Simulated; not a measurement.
An input:

```yaml
crystal:
  lattice:
    - [-2.0571025707, 1.9875245922, 1.3047637945]
    - [1.9875245922, -2.0571025707, 1.3047637945]
    - [2.7702739712, 2.7702739712, -1.4321959895]
  atoms:
    - { symbol: Mn, position: [0.9953599032, 0.0046400968, 1.0], spin: 3.0 }
    - { symbol: Mn, position: [0.7546400968, 0.2453599032, 0.5], spin: -3.0 }
hamiltonian:
  xc: r2scan
  pseudopotentials:
    kind: paw
    paw:
      Mn: "pseudopotentials/Mn.paw"
basis:
  ecutwfc: 500
  fft_grid_basis: typed
kpoints:
  mp_grid: { grid: [23, 23, 13], shift: [0, 0, 0] }
magnetization:
  spin_polarized: true
scf:
  occupations: { method: fermi_dirac, width: 0.05 }
```

Terminal output

```
Engine: dft, x86_64-unknown-linux-gnu
Pseudopotentials: kind: paw
Pseudopotential: Mn, paw, valence charge 15, recommended cutoff 500 eV (meta_gga) 
Functional definition: r2SCAN
  parameter k0 = 0.174
  parameter k1 = 0.065
  parameter a1 = 4.9479
  exchange = r2scan_x(k0 = k0, k1 = k1, a1 = a1)
  correlation = r2scan_c
Crystal: 2 atoms, lattice volume = 28.836 Å³
Basis set: ecut = 500 eV, 731 PW (Γ), exchange–correlation on 96×96×128 points (64 copies of the dense FFT grid, shifted against one another)
Bands: 22, of which v1, the nominal top of the filled ones, is band 15 counted from 1 (14 counted from 0)
Symmetry: 2 space group operations
Space group: C2 (ITA 5), of the structure as read, at distance tolerance 3.1e-5 Å
Magnetic group: BNS 15.88 (UNI 95), of the structure as read, at distance tolerance 3.1e-5 Å
k-points: 1800 of 6877 (time reversal used)
Non-local potential: Mn, projectors of the file, l = 0: 3, l = 1: 2, l = 2: 3, l = 3: 1
PAW form: soft (Blöchl's): semilocal exchange-correlation on the pseudo side does not see the compensation charge
PAW frozen core: Mn, regenerated for the run's functional (the file was generated under x = pbe(κ = 0.804, μ = 0.2195149727645171), c = pbe(β = 0.06672455060314922))
PAW one-centre angular grid: Mn, 590 points (default); XC on 160 Gauss nodes
Initial density: superposition of atomic densities (chi_scale 0.1, normalization cell)
Starting moments: Σ|m| = 6 μB on 2 of 2 sites
Starting magnetic order: antiferromagnet; an inversion exchanges its spin sublattices: spin-degenerate at every k-point
Initial wavefunctions: pseudopotential atomic-orbital guess
Functional: x = r2scan, c = r2scan; τ floored in thin density (d = 2e-4 eV/Å³)
SCF iter   1: F=—  HF=-7806.643695 eV  |F-HF|=—  |Δ(HF+E_count)|=         —  Δρ=4.15e-2 (↑4.15e-2 ↓4.15e-2)  dr2=1.08e0  dr2_τ=7.10e-3  dr2_m=1.41e-1  M=-0.000 μB ∫|m|=6.179 μB  β_m=0.30  ethr=3.10e-3  ⟨swp⟩=3.5  Hψ=291052  notcnv=0
Mixer restart at iter 1: flushing history
spin=Collinear: Kerker preconditioning applied to the charge; magnetization (m = ρ↑ − ρ↓) channel mixes plain (no charge-response kernel on spin).
SCF iter   2: F=—  HF=-7806.358188 eV  |F-HF|=—  |Δ(HF+E_count)|=   2.86e-1  Δρ=3.29e-2 (↑3.29e-2 ↓3.29e-2)  dr2=1.10e-1  dr2_τ=8.14e-3  dr2_m=2.52e-1  M=-0.000 μB ∫|m|=6.427 μB  β_m=0.30  ethr=3.10e-3  ⟨swp⟩=2.0  Hψ=127292  notcnv=0  defer=4224  κ⁻¹=1.0e0(r=1)
SCF iter   3: F=—  HF=-7806.873675 eV  |F-HF|=—  |Δ(HF+E_count)|=         —  Δρ=5.28e-2 (↑5.28e-2 ↓5.28e-2)  dr2=3.50e-2  dr2_τ=1.08e-2  dr2_m=7.14e-1  M=0.000 μB ∫|m|=7.078 μB  β_m=0.30  ethr=3.68e-4  ⟨swp⟩=2.6  Hψ=122355  notcnv=0  defer=4224
Mixer restart at iter 3: flushing history
SCF iter   4: F=—  HF=-7807.050826 eV  |F-HF|=—  |Δ(HF+E_count)|=   1.77e-1  Δρ=3.99e-2 (↑3.99e-2 ↓3.99e-2)  dr2=2.64e-2  dr2_τ=6.60e-3  dr2_m=4.06e-1  M=-0.000 μB ∫|m|=7.137 μB  β_m=0.30  ethr=1.17e-4  ⟨swp⟩=2.7  Hψ=128686  notcnv=0  defer=4224  κ⁻¹=1.0e0(r=1)
SCF iter   5: F=—  HF=-7807.301509 eV  |F-HF|=—  |Δ(HF+E_count)|=   2.51e-1  Δρ=3.53e-3 (↑3.53e-3 ↓3.53e-3)  dr2=1.21e-2  dr2_τ=1.23e-4  dr2_m=4.25e-4  M=-0.000 μB ∫|m|=7.307 μB  β_m=0.30  ethr=8.79e-5  ⟨swp⟩=3.0  Hψ=179982  notcnv=0  defer=4218  κ⁻¹=1.1e-3(r=2)
SCF iter   6: F=—  HF=-7807.297769 eV  |F-HF|=—  |Δ(HF+E_count)|=   3.74e-3  Δρ=1.98e-3 (↑1.98e-3 ↓1.98e-3)  dr2=3.28e-3  dr2_τ=3.57e-5  dr2_m=2.71e-4  M=-0.000 μB ∫|m|=7.301 μB  β_m=0.30  ethr=4.04e-5  ⟨swp⟩=2.0  Hψ=112040  notcnv=0  defer=4290  κ⁻¹=7.8e-4(r=3)
SCF iter   7: F=—  HF=-7807.297652 eV  |F-HF|=—  |Δ(HF+E_count)|=   1.17e-4  Δρ=7.94e-4 (↑7.94e-4 ↓7.94e-4)  dr2=2.31e-4  dr2_τ=5.66e-6  dr2_m=4.06e-5  M=-0.000 μB ∫|m|=7.306 μB  β_m=0.30  ethr=1.09e-5  ⟨swp⟩=2.0  Hψ=125974  notcnv=0  defer=4298  κ⁻¹=3.1e-5(r=4)
SCF iter   8: F=—  HF=-7807.298079 eV  |F-HF|=—  |Δ(HF+E_count)|=   4.27e-4  Δρ=4.38e-4 (↑4.38e-4 ↓4.38e-4)  dr2=8.06e-5  dr2_τ=1.33e-6  dr2_m=1.42e-5  M=-0.000 μB ∫|m|=7.313 μB  β_m=0.30  ethr=7.68e-7  ⟨swp⟩=2.0  Hψ=110029  notcnv=0  defer=4304  κ⁻¹=1.7e-5(r=5)
SCF iter   9: F=—  HF=-7807.298274 eV  |F-HF|=—  |Δ(HF+E_count)|=   1.95e-4  Δρ=1.96e-4 (↑1.96e-4 ↓1.96e-4)  dr2=1.53e-5  dr2_τ=1.52e-7  dr2_m=3.94e-6  M=0.000 μB ∫|m|=7.322 μB  β_m=0.30  ethr=2.69e-7  ⟨swp⟩=2.0  Hψ=134513  notcnv=0  defer=4320  κ⁻¹=1.7e-6(r=6)
SCF iter  10: F=—  HF=-7807.298292 eV  |F-HF|=—  |Δ(HF+E_count)|=   1.81e-5  Δρ=1.08e-4 (↑1.08e-4 ↓1.08e-4)  dr2=5.75e-6  dr2_τ=6.17e-8  dr2_m=1.08e-6  M=0.000 μB ∫|m|=7.323 μB  β_m=0.30  ethr=5.09e-8  ⟨swp⟩=2.0  Hψ=133802  notcnv=0  defer=4314  κ⁻¹=9.0e-7(r=7)
SCF iter  11: F=—  HF=-7807.298301 eV  |F-HF|=—  |Δ(HF+E_count)|=   8.50e-6  Δρ=8.07e-5 (↑8.07e-5 ↓8.07e-5)  dr2=2.94e-6  dr2_τ=3.51e-8  dr2_m=4.47e-7  M=-0.000 μB ∫|m|=7.323 μB  β_m=0.30  ethr=1.92e-8  ⟨swp⟩=2.0  Hψ=134966  notcnv=0  defer=4304  κ⁻¹=1.8e-7(r=8)
SCF iter  12: F=—  HF=-7807.298302 eV  |F-HF|=—  |Δ(HF+E_count)|=   1.50e-6  Δρ=3.71e-5 (↑3.71e-5 ↓3.71e-5)  dr2=4.97e-7  dr2_τ=1.09e-8  dr2_m=1.15e-7  M=0.000 μB ∫|m|=7.324 μB  β_m=0.30  ethr=9.81e-9  ⟨swp⟩=2.0  Hψ=133666  notcnv=0  defer=4306  κ⁻¹=4.9e-8(r=8)
SCF iter  13: F=—  HF=-7807.298303 eV  |F-HF|=—  |Δ(HF+E_count)|=   8.43e-7  Δρ=2.21e-5 (↑2.21e-5 ↓2.21e-5)  dr2=1.88e-7  dr2_τ=3.80e-9  dr2_m=5.39e-8  M=-0.000 μB ∫|m|=7.324 μB  β_m=0.30  ethr=1.66e-9  ⟨swp⟩=2.0  Hψ=134936  notcnv=0  defer=4308  κ⁻¹=1.5e-6(r=8)
SCF iter  14: F=—  HF=-7807.298303 eV  |F-HF|=—  |Δ(HF+E_count)|=   4.57e-7  Δρ=2.17e-5 (↑2.17e-5 ↓2.17e-5)  dr2=2.39e-7  dr2_τ=1.95e-9  dr2_m=2.62e-8  M=-0.000 μB ∫|m|=7.324 μB  β_m=0.30  ethr=6.25e-10  ⟨swp⟩=2.0  Hψ=134904  notcnv=0  defer=4310  κ⁻¹=7.9e-7(r=8)
SCF iter  15: F=—  HF=-7807.298303 eV  |F-HF|=—  |Δ(HF+E_count)|=   4.54e-8  Δρ=5.13e-6 (↑5.13e-6 ↓5.13e-6)  dr2=7.47e-9  dr2_τ=1.51e-10  dr2_m=3.22e-9  M=-0.000 μB ∫|m|=7.325 μB  β_m=0.30  ethr=6.25e-10  ⟨swp⟩=2.0  Hψ=122584  notcnv=0  defer=4308  κ⁻¹=2.4e-5(r=8)
Error: SIGTERM received: cancelled by the caller after 15 completed SCF iterations
```

The calculation hadn't finished when its time ran out.
